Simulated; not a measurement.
Consider a crystal of Ti₂Te₂S in space group Immm (No. 71), with Ti on 4i; Te on 4j; S on 2d. The guess for Ti₂Te₂S was proposed by analogy with related compounds.

The calculation used an electronic-structure code, DFT PBE, scalar-relativistic, plane waves, PAW. Cutoff 420 eV, Γ-centred mesh, Gaussian smearing, collinear spin.

Energies over the elements count from the elements' standard structures at the same level, with no fitted energy shifts.

**Question.** Which cell and coordinates does it relax to?

**Answer.**

Space group Immm (No. 71). a = 3.616 Å, b = 5.608 Å, c = 11.627 Å, α = 90.00°, β = 90.00°, γ = 90.00°
| atom | site | symmetry | x | y | z |
| --- | --- | --- | --- | --- | --- |
| Ti | 4i | mm2 | 0.5000 | 0.5000 | 0.8655 |
| Te | 4j | mm2 | 0.5000 | 0.0000 | 0.8242 |
| S | 2d | mmm | 0.0000 | 0.5000 | 0.0000 |

Ti is surrounded by 2 S at 2.39 Å and 4 Te at 2.84–2.85 Å; Te has 4 Ti at 2.84–2.85 Å; S has 4 Ti at 2.39 Å. Another local minimum with the same sites may exist.

**Question.** And its energy and gap?

**Answer.** The energy over the elements is −0.88 eV/atom and the gap on the 10×10×10 mesh of the 5-atom cell is 0 eV (a metal). The net moment per atom is 0.23 μB and the moment by site is Ti 0.4 (×2) μB.

The last run used collinear spin and Gaussian smearing of 0.10 eV. These runs have no spin–orbit coupling, which can matter for Te. The reference forms of S and Te are held partly by dispersion forces, which this level lacks. Another magnetic order may lie lower. Symmetry constrained the relaxation, so the result can be a saddle point. Another cell of the same search, in P-3m1, lies 125 meV/atom lower, so this cell isn't the stable form at this level. Site moments count only spheres around the atoms; the net moment includes the space between them.

Cost: 3 of the runs behind this (PBE cell relaxation; inputs of 5 atoms) took 3.9 to 16 min of wall time each, on one thread of Intel Xeon at 2.5 GHz (Skylake/Cascade Lake). Launch command: `dft run input.yaml --threads 1 --pin off --max-ram 2560MiB --backend cpu --events-out ev --progress --plain --runs-dir out`. The hosts were shared, so the times are rough. The program was a development build.
